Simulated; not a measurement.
**Field gradients at the nuclei in Mo3Se4 at a changed volume**

The cell is an entry of the Crystallography Open Database (COD), relaxed with PBE at fixed cell and then changed (volume scaled by 1.04, ions relaxed).

Space group R-3:H (No. 148); a = 9.6706, c = 11.3575 Å, γ = 120.00°.

| site | Wyckoff | site symmetry | x | y | z |
| --- | --- | --- | --- | --- | --- |
| Mo | 18f | 1 | 0.8318 | 0.8495 | 0.3966 |
| Se7 | 18f | 1 | 0.9658 | 0.6750 | 0.4174 |
| Se13 | 6c | 3. | 0.0000 | 0.0000 | 0.2183 |

One atom of each set is listed; the run and its k-mesh use a cell of 14 atoms with edges of 6.75, 6.75, 6.75 Å.

Computed with an electronic-structure code: DFT, PBE, plane waves and PAW, scalar-relativistic, 420 eV cutoff, Γ-centred 6×6×6 k-points, Fermi–Dirac smearing 0.05 eV.

Conventions: |V_zz| ≥ |V_yy| ≥ |V_xx|, η = (V_xx − V_yy)/V_zz, C_Q = eQV_zz/h.

97Mo: I = 5/2, Q = 255.0 mb. Quadrupole moments are those of Pyykkö's year-2017 table.

Question: Give the quadrupolar parameters of the distinct sites.

Answer: 

```tsv
site	atoms	first shell	V_zz (10²¹ V/m²)	η	C_Q (MHz)
Mo	6	5 Se at 2.55–2.65 Å; also 4 Mo at 2.68–2.81 Å	3.10	0.75	19.1
Se7	6	4 Mo at 2.56–2.65 Å	-8.56	0.74	–
Se13	2	3 Mo at 2.55 Å	-4.36	0.00	–
```

An axis of threefold or higher order runs through Se13, so V_zz lies along it and η is zero.

Se has no stable isotope with a ground-state quadrupole moment in the table, so no C_Q is given.

With no gap above 0.1 eV, as in a metal, the gradients can converge slowly in k. Without spin–orbit coupling (the program notes it for Mo) the gradients can shift by some per cent, and by up to a factor of two, as the program warns.

The run behind this (14 atoms in its input) needed 74 s of wall time on 4 threads of Intel Xeon Platinum 8259CL (Skylake/Cascade Lake), with a peak memory of 2 GiB. The command was `dft run input.yaml --threads 4 --pin off --max-ram 8192MiB --backend cpu --events-out ev --progress --plain --runs-dir out`. The host was shared, and the program was a development build.
